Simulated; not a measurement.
## What a trial cell of ZrB2 relaxes into

Method: DFT r2SCAN, scalar-relativistic, plane waves, PAW. Cutoff 500 eV, Γ-centred k mesh, Gaussian smearing, no spin polarisation in the final step.

ZrB2 was placed on the sites of a reported VAu2 cell (Cmcm, No. 63), with Zr in place of V, B in place of Au, at a guessed volume.

```
Zr B
1.0
     3.65933   -2.07514    0.00000
     3.65933    2.07514    0.00000
     0.00000    0.00000    4.04157
Zr B
2 4
Direct
  0.78000 0.22000 0.75000
  0.22000 0.78000 0.25000
  0.89000 0.45000 0.25000
  0.55000 0.11000 0.25000
  0.45000 0.89000 0.75000
  0.11000 0.55000 0.75000
```

Cell and atoms relax at zero pressure; the relaxation can't lower the symmetry of the start. After a coarse first stage the cell is made exact in the group found at 0.06 Å.

The zero of energy is the elements' standard structures at the same level; no fitted shifts are applied.

What does it relax into?

It ends in Fmmm (No. 69). Conventional cell: a = 3.199 Å, b = 5.286 Å, c = 8.804 Å. Around Zr lie 6 B at 2.47–2.52 Å, 6 Zr at 3.09–3.20 Å and 4 B at 3.25 Å; B is coordinated by 2 B at 1.72 Å.

```xyz
3
Lattice="0.0000 2.6430 4.4019 1.5994 0.0000 4.4019 1.5994 2.6430 0.0000" Properties=species:S:1:pos:R:3 pbc="T T T"
Zr    1.5994    2.6430    4.4019
B     1.5994    2.6430    1.8835
B     1.5994    2.6430    6.9202
```

What are its volume, energy, density and gap?

The volume per atom is 12.41 Å³, the density is 5.04 g/cm³ and the energy over the elements is -0.11 eV/atom. The gap on the 18×18×18 mesh is 0 eV (a metal).

The final run used a 18×18×18 mesh on its 3-atom cell and 0.10 eV smearing. The k mesh leaves about 4 meV/atom of noise in metals. Symmetry constrained the relaxation, so the result can be a saddle point.

Time and hardware: 6 timed runs behind this (inputs of 2 to 12 atoms) took 1.6 s to 10 min of wall time each (median 34 s), on 1 to 8 threads (processor not recorded). Of these: r2SCAN single point (6 atoms), 16 s on one thread; r2SCAN cell relaxation (3 runs, 3 to 6 atoms), 47 s to 10 min each on one thread. Launch command of the longest: `dft run input.yaml --threads 1 --pin off --max-ram 2560MiB --backend cpu --events-out ev --progress --plain --runs-dir out`. The times give a sense of scale, and aren't a controlled comparison. The program was a development build.
